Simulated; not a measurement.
Method: DFT PBE, scalar-relativistic, plane waves, PAW. Settings: cutoff 420 eV, Γ-centred meshes spaced at most about 0.3 Å⁻¹, and about 0.25 Å⁻¹ or finer for metals (2π included), Gaussian smearing. No spin polarisation.

Temperature and zero-point effects are left out.

Two forms of LuAg3Te3 were relaxed alike.

A. Space group P4mm (No. 99), tetragonal, a = 5.650 Å, c = 6.132 Å. Lu has 4 Te at 3.06 Å and 4 Ag at 3.43 Å; Ag on a site of symmetry 2mm has 2 Te at 2.82 Å, 2 Te at 3.01–3.12 Å and 2 Lu at 3.43 Å; around Ag on a site of symmetry 4mm lie 4 Te at 2.83 Å and 2 Te at 3.06–3.07 Å; around Te on a site of symmetry 4mm lie 4 Ag at 2.82 Å and 2 Ag at 3.06–3.07 Å; Te on a site of symmetry 2mm is surrounded by 2 Ag at 2.83 Å, 2 Ag at 3.01–3.12 Å and 2 Lu at 3.06 Å.

B. Space group P6/mmm (No. 191), hexagonal, a = 5.827 Å, c = 5.947 Å. Lu has 2 Te at 2.97 Å and 6 Te at 3.36 Å; Ag is surrounded by 4 Ag at 2.91 Å, 2 Te at 2.91 Å and 4 Te at 3.42 Å; around Te on a site of symmetry -6m2 lie 3 Te at 3.36 Å, 3 Lu at 3.36 Å and 6 Ag at 3.42 Å; around Te on a site of symmetry 6/mmm lie 6 Ag at 2.91 Å and 2 Lu at 2.97 Å.

Question: Which would you expect to be lower, and how large is the difference?

Answer: B is lower, by 79 meV/atom. A has space group P4mm (No. 99), 28.0 Å³/atom and no gap on its mesh; B has space group P6/mmm (No. 191), 25.0 Å³/atom and no gap. Counting Te atoms around Ag and Lu (those within 1.25 times the shortest such distance or 1.15 times the sum of covalent radii; a plus sign parts nearer from farther groups; a slash parts the counts of unlike sites), A has Lu 4, Ag 4/6 and B has Lu 2+6, Ag 2+4. The denser one is the lower, and pressure would at first widen the difference. Both come from invented guesses. The lowest form computed isn't among them: it has space group I4mm (No. 107), 32.0 Å³/atom and lies 91 meV/atom below the best shown.

These runs have no spin–orbit coupling, which can matter for Te. Cells relaxed within their symmetry can be saddle points. Some structure types and database cells were kept out of the candidates from the start, so a known form may be missing.
